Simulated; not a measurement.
Level of theory: DFT PBE, scalar-relativistic, plane waves, PAW. Settings: cutoff 420 eV, Γ-centred meshes spaced at most about 0.3 Å⁻¹ (2π included), Gaussian smearing. No spin polarisation.

Energies over the elements count from the elements' standard structures at the same level, with no fitted energy shifts. The references include black phosphorus.

All energies are static (0 K, no zero-point motion). Kohn–Sham gaps at this level usually fall short of measured ones. The reference forms of As and P are held partly by dispersion forces, which this level lacks.

The competitors are the elements and 4 reference phases of this chemical system (from databases or known types: AsP, Ga2AsP, GaAs, GaP), relaxed at the same level; other known phases may be missing.

Problem. Propose a crystal containing Ga, As and P that lies within 0.1 eV/atom of the hull of database phases or under it, with a gap near 0.7 eV.

Solution. Ga2AsP, space group P3m1 (No. 156), at -0.371 eV/atom against the elements, with a gap of 0.71 eV on its mesh. Around Ga on its first site lie 3 P at 2.41 Å and 1 As at 2.49 Å; Ga on its second site is surrounded by 1 P at 2.40 Å and 3 As at 2.45 Å; P has 4 Ga at 2.40–2.41 Å; around As lie 4 Ga at 2.45–2.49 Å.

```cif
data_structure
_symmetry_space_group_name_H-M 'P3m1'
_symmetry_Int_Tables_number 156
_cell_length_a 3.9632
_cell_length_b 3.9632
_cell_length_c 6.5343
_cell_angle_alpha 90.000
_cell_angle_beta 90.000
_cell_angle_gamma 120.000
_cell_volume 88.88
loop_
_atom_site_label
_atom_site_type_symbol
_atom_site_symmetry_multiplicity
_atom_site_Wyckoff_symbol
_atom_site_fract_x
_atom_site_fract_y
_atom_site_fract_z
_atom_site_occupancy
Ga1 Ga 1 c 0.66667 0.33333 0.99228 1
Ga2 Ga 1 a 0.00000 0.00000 0.50793 1
P1 P 1 a 0.00000 0.00000 0.87448 1
As1 As 1 c 0.66667 0.33333 0.37331 1
```

The lowest competing mixture:

| phase | space group | source | share of atoms | ΔE_f (eV/atom) |
| --- | --- | --- | --- | --- |
| GaAs | F-43m (No. 216) | COD | 0.5000 | -0.352 |
| GaP | F-43m (No. 216) | Materials Project | 0.5000 | -0.432 |

The candidate lies 21 meV/atom above it. The candidate matches no cell in the subsets of the Crystallography Open Database and the Materials Project at hand. Such a margin is small enough for a metastable phase. Whether it is a true minimum wasn't tested by phonons. Other answers may fit too; this one was computed.
